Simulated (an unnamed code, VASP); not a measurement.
Given: the input of a run of VASP 6.6.1 on CuO.

INCAR

```
SYSTEM = CuO
  PREC = Accurate
  ENCUT = 520
  EDIFF = 1E-6
  ISMEAR = -1
  SIGMA = 0.05
  LREAL = .False.
  LASPH = .True.
  NELM = 80
  ALGO = Normal
  ISIF = 2
  LWAVE = .False.
  LCHARG = .True.
  GGA = PS
  LELF = .True.
  LVHAR = .True.
  NBANDS = 16
```

KPOINTS

```
regular mesh
0
Gamma
  10 10 10
  0 0 0
```

The input POSCAR:

```
CuO
1.0
    0.0000000000      2.3578779885      2.3578779885
    2.3578779885      0.0000000000      2.3578779885
    2.3578779885      2.3578779885      0.0000000000
Cu O
1 1
Direct
    0.0000000000      0.0000000000      0.0000000000
    0.2500000000      0.2500000000      0.2500000000
```

Potentials or basis: VASP PAW PBE potentials, release 64 (Cu, O).

The run is started by

```sh
$ cat potpaw_PBE.64/Cu/POTCAR potpaw_PBE.64/O/POTCAR > POTCAR
$ mpirun -np 1 vasp_std > vasp.out
```

**Question.** Translate it to the unnamed code. Potentials there: unnamed-code PAW.

**Answer.** As run (the cutoff follows the program's own potentials):

input.yaml

```yaml
crystal:
  lattice:
    - [0.0, 2.3578779885, 2.3578779885]
    - [2.3578779885, 0.0, 2.3578779885]
    - [2.3578779885, 2.3578779885, 0.0]
  atoms:
    - { symbol: Cu, position: [0.0, 0.0, 0.0] }
    - { symbol: O, position: [0.25, 0.25, 0.25] }
hamiltonian:
  xc: pbesol
  pseudopotentials: { kind: paw }
kpoints:
  mp_grid: { grid: [10, 10, 10] }
scf:
  occupations: { method: fermi_dirac, width: 0.05 }
output:
  forces: true
  stress: true
  eigenvalues: true
```

Potentials or basis: unnamed-code PAW.

The run is started by

```console
$ dft run input.yaml --threads 2 --pin off --max-ram 5632MiB --backend cpu --events-out ev --progress --plain --runs-dir out
```

Both were run:

|  | VASP | unnamed code | unnamed code less VASP |
| --- | --- | --- | --- |
| gap on the k mesh at the Fermi level (eV) | none | none | - |
| pressure (GPa) | -18.0 | -18.3 | -0.37 |

A gap of «none» marks a metal or a gap that the smearing closes. The two sets of potentials don't hold the same shells in valence.

Caveats: an odd number of electrons without spin polarisation forces a metal; a magnetic or distorted state may lie lower; the run has no spin polarisation; semilocal functionals often make such compounds metallic where correlation or magnetic order opens a gap, which also shifts bond lengths; so large a pressure means that the cell lies far from this level's equilibrium, or that cutoff or potentials fall short (VASP); the potentials were made for another functional, which shifts forces and pressure (VASP); the pressure holds a Pulay correction of +0.6 GPa for the finite cutoff (unnamed code).

Cost of the runs:

|  | VASP | unnamed code |
| --- | --- | --- |
| wall time | not given | 1.1 s |
| run on | 1 core | 2 threads |
| processor | AMD EPYC 9R45 (Zen 5) | Arm Neoverse V1 |
| launch command | `mpirun -np 1 vasp_std > vasp.out` | `dft run input.yaml --threads 2 --pin off --max-ram 5632MiB --backend cpu --events-out ev --progress --plain --runs-dir out` |

Each time is that of a single run on a shared host, so it is rough. A run may also have computed things that aren't shown. The unnamed code was a development build.
